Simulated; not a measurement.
All cells: G0W0@PBE, plasmon-pole screening, hard PAW set made for 700 eV; response cutoff 200 eV, empty bands to 200 eV, primitive cells on a 4×4×4 mesh, the pole fitted at a frequency of each cell's own, no spin-orbit coupling. Band edges are those of the mesh. The mesh is coarse, the sums aren't at the basis limit and many cells are compressed or hypothetical, so the values aren't those of the ambient crystals.

Task: Order these cells by the G0W0 correction to the gap between the Kohn-Sham band edges, largest first.
A.
```
CELL_PARAMETERS angstrom
0.00000 2.42500 2.42500
2.42500 0.00000 2.42500
2.42500 2.42500 0.00000
ATOMIC_POSITIONS crystal
Os 0.00000 0.00000 0.00000
O 0.25000 0.25000 0.25000
O 0.75000 0.75000 0.75000
```
B.
```
CELL_PARAMETERS angstrom
0.00000 2.93000 2.93000
2.93000 0.00000 2.93000
2.93000 2.93000 0.00000
ATOMIC_POSITIONS crystal
Bi 0.00000 0.00000 0.00000
F 0.25000 0.25000 0.25000
F 0.50000 0.50000 0.50000
F 0.75000 0.75000 0.75000
```
C.
```cif
data_structure
_symmetry_space_group_name_H-M 'P 1'
_symmetry_Int_Tables_number 1
_cell_length_a 2.8468
_cell_length_b 2.8468
_cell_length_c 2.8468
_cell_angle_alpha 60.000
_cell_angle_beta 60.000
_cell_angle_gamma 60.000
_cell_volume 16.31
loop_
_atom_site_label
_atom_site_type_symbol
_atom_site_fract_x
_atom_site_fract_y
_atom_site_fract_z
_atom_site_occupancy
Li1 Li 0.00000 0.00000 0.00000 1
F1 F 0.50000 0.50000 0.50000 1
```
D.
```
O Rb
1.0
     0.00000    3.03300    3.03300
     3.03300    0.00000    3.03300
     3.03300    3.03300    0.00000
O Rb
1 2
Direct
  0.00000 0.00000 0.00000
  0.25000 0.25000 0.25000
  0.75000 0.75000 0.75000
```

Result: C (4.32 eV), B (1.43 eV), D (0.96 eV), A (0.90 eV).

Model cells at fixed atoms, which needn't be the relaxed known crystals. OsO2: open d or f shells are treated without spin polarisation, so the state needn't be the lowest.
